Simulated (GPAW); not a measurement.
Wanted: an ASE script for a GPAW 26.7.0 run.

* Task: single point
* Functional: PBE
* Potentials or basis: GPAW PAW data sets (gpaw-data 1.2.1)
* Cutoff: 800 eV
* Basis: pw
* k mesh: 5 × 5 × 5
* Occupations: gaussian, width 0.05 eV
* Spin: collinear spin, random start
* Starting moments: [-0.43, 0.0] μB
* Hubbard terms: Ho f U = 3 eV
* Maxiter: 150

HoTe:

```
Ho Te
1.0
     0.00000    3.35540    3.35540
     3.35540    0.00000    3.35540
     3.35540    3.35540    0.00000
Ho Te
1 1
Cartesian
  0.0000 0.0000 0.0000
  1.6777 1.6777 1.6777
```

The cell comes from a database or a generator and needn't be the stable form of this composition.

One way to write it, as run:

run.py

```python
from ase import Atoms
from ase.dft.bandgap import bandgap
from ase.io import write
from ase.units import Bohr, GPa
from gpaw import GPAW, PW
from gpaw.elf import elf_from_dft_calculation

atoms = Atoms(['Ho', 'Te'],
              cell=[[0.0, 3.35539584, 3.35539584],
                    [3.35539584, 0.0, 3.35539584],
                    [3.35539584, 3.35539584, 0.0]],
              scaled_positions=[[0.0, 0.0, 0.0],
                                [0.25, 0.25, 0.25]],
              pbc=True)
atoms.set_initial_magnetic_moments([-0.43, 0.0])

calc = GPAW(mode=PW(800),
            xc='PBE',
            kpts={'size': (5, 5, 5), 'gamma': True},
            occupations={'name': 'methfessel-paxton', 'order': 0, 'width': 0.05},
            setups={'Ho': ':f,3.0'},
            nbands=27,
            convergence={'density': 1e-05, 'energy': 1e-05},
            maxiter=150,
            txt='gpaw.txt')
atoms.calc = calc
energy = atoms.get_potential_energy()
forces = atoms.get_forces()
stress = atoms.get_stress()
calc.write('gs.gpw')
write('result.traj', atoms)
print(f'Energy: {energy:.6f} eV')
print('Forces (eV/A):')
print(forces.round(4))
print('Stress (GPa):', (stress / GPa).round(3))
print('Moments:', calc.get_magnetic_moments().round(3))
print('Fermi level:', round(calc.get_fermi_level(), 4), 'eV')
print(f'Gap: {bandgap(calc)[0]:.4f} eV, direct: {bandgap(calc, direct=True)[0]:.4f} eV')

# fields on the real-space grid
write('density.cube', atoms, data=calc.get_pseudo_density() * Bohr**3)
write('potential.cube', atoms, data=calc.get_electrostatic_potential())
write('spin.cube', atoms, data=(calc.get_pseudo_density(spin=0) - calc.get_pseudo_density(spin=1)) * Bohr**3)
write('elf.cube', atoms, data=elf_from_dft_calculation(calc).data)
```

Potentials or basis: GPAW PAW data sets (gpaw-data 1.2.1), pw.

The run is started by

```sh
$ OMP_NUM_THREADS=1 python run.py
```

Results of the run:

The pressure is 7.0 GPa and the band gap on the k mesh is none (metal or under the smearing width). The net moment is -3.01 μB per cell and the site moments are Ho -3.16; Te +0.01 μB.

Caveat: one-centre terms of the f shell are cut off; the magnetic or orbital state may not be the lowest; spin-orbit coupling is left out, which moves the levels of the heavy elements.

Wall time 81 s on 1 thread of Intel(R) Xeon(R) Platinum 8259CL CPU @ 2.50GHz (Skylake/Cascade Lake), with other jobs on the host, peak memory 0.26 GiB.
